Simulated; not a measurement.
The calculation used an electronic-structure code, DFT PBE, scalar-relativistic, plane waves, PAW. Settings: cutoff 420 eV, Γ-centred meshes spaced at most about 0.3 Å⁻¹ (2π included), Gaussian smearing. No spin polarisation.

Temperature and zero-point effects are left out.

Compare these two cells of Zn3SeS2, each relaxed at this level.

A.

```
Zn Se S
1.0
    -1.95879    1.95879    8.30710
     1.95879   -1.95879    8.30710
     1.95879    1.95879   -8.30710
Zn Se S
3 1 2
Direct
  0.66071 0.66071 0.00000
  0.00000 0.00000 0.00000
  0.33929 0.33929 0.00000
  0.75000 0.25000 0.50000
  0.08035 0.58035 0.50000
  0.41965 0.91965 0.50000
```

B.

```
Zn Se S
1.0
     3.91210    0.00000    0.00000
    -1.95605    3.38798    0.00000
     0.00000    0.00000   19.26752
Zn Se S
6 2 4
Direct
  0.33333 0.66667 0.00689
  0.33333 0.66667 0.33019
  0.33333 0.66667 0.66844
  0.66667 0.33333 0.16845
  0.66667 0.33333 0.50689
  0.66667 0.33333 0.83019
  0.33333 0.66667 0.45912
  0.66667 0.33333 0.95912
  0.33333 0.66667 0.12914
  0.33333 0.66667 0.79122
  0.66667 0.33333 0.29123
  0.66667 0.33333 0.62914
```

Question: Which would you expect to be lower, and how large is the difference?

Answer: A is lower, by 6 meV/atom. A has Se and S ordered on zinc blende sites, space group I-4m2 (No. 119), 21.2 Å³/atom and a gap of 1.63 eV on its mesh; B has Se and S ordered on wurtzite sites, space group P6_3mc (No. 186), 21.3 Å³/atom and a gap of 1.49 eV. Counting S or Se atoms around Zn (for each partner element, those within 1.25 times its shortest distance or 1.15 times the sum of covalent radii, where it is the nearest in units of that sum or under 1.3), A and B both have Zn 4. Both come from invented guesses.

Kohn–Sham gaps at this level usually fall short of measured ones. Cells relaxed within their symmetry can be saddle points.
